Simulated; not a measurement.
The system is TcS2.

```
Tc S
1.0
     1.83292    1.05823    5.54160
    -1.83292    1.05823    5.54160
     0.00000   -2.11647    5.54160
Tc S
1 2
Cartesian
  0.0000 0.0000 0.0000
  0.0000 0.0000 4.1894
  0.0000 0.0000 12.4353
```

The cell was built by a generator and needn't be a form met in nature.

* Program: an electronic-structure code
* Task: relaxation of cell and atoms
* Functional: PBE
* Potentials or basis: built-in PAW earlier set
* Cutoff: 500 eV (not typed: the program's choice for these potentials)
* k mesh: 9 × 9 × 9
* Occupations: fermi-dirac, width 0.05 eV
* Spin: no spin polarisation

At the start: volume 21.50 Å³/atom.

Question: Where does the relaxation end?

Answer: It ends after 18 steps and the volume is 19.00 Å³/atom (-11.6 %); space group R-3m (No. 166, to 0.05 Å).

Step by step:
```csv
step,energy change (eV),largest force (eV/Å),volume (Å³)
1,0.0000,1.1630,64.49
2,-0.4888,0.3144,58.75
3,-0.6863,0.2217,54.78
4,-0.7462,0.1284,52.97
5,-0.7633,0.0067,52.10
6,-0.7670,0.0428,52.91
7,-0.7675,0.0106,53.53
8,-0.7675,0.0218,53.32
9,-0.7675,0.0001,53.37
10,-0.7738,0.0003,53.37
11,-0.7773,0.0066,54.16
12,-0.7797,0.0191,55.47
13,-0.7800,0.0000,56.00
14,-0.7800,0.0017,56.20
15,-0.7805,0.0017,56.20
16,-0.7807,0.0027,56.65
17,-0.7807,0.0011,57.01
18,-0.7808,0.0010,57.01
```

Final structure:
```cif
data_structure
_symmetry_space_group_name_H-M 'P 1'
_symmetry_Int_Tables_number 1
_cell_length_a 7.1583
_cell_length_b 7.1583
_cell_length_c 7.1583
_cell_angle_alpha 24.857
_cell_angle_beta 24.857
_cell_angle_gamma 24.857
_cell_volume 57.01
loop_
_atom_site_label
_atom_site_type_symbol
_atom_site_fract_x
_atom_site_fract_y
_atom_site_fract_z
_atom_site_occupancy
Tc1 Tc 0.00000 0.00000 0.00000 1
S1 S 0.25493 0.25493 0.25493 1
S2 S 0.74507 0.74507 0.74507 1
```

Caveat: the plane-wave basis is chosen anew once the cell has moved, so the energies of steps on either side of that aren't comparable.

Run time: the PBE cell relaxation behind this (3 atoms in its input) took 70 s on 2 threads of Arm Neoverse V1, with a peak memory of 0.42 GiB. Launch command: `dft run input.yaml --threads 2 --pin off --max-ram 5632MiB --backend cpu --events-out ev --progress --plain --runs-dir out`. The host was shared, and the program was a development build.
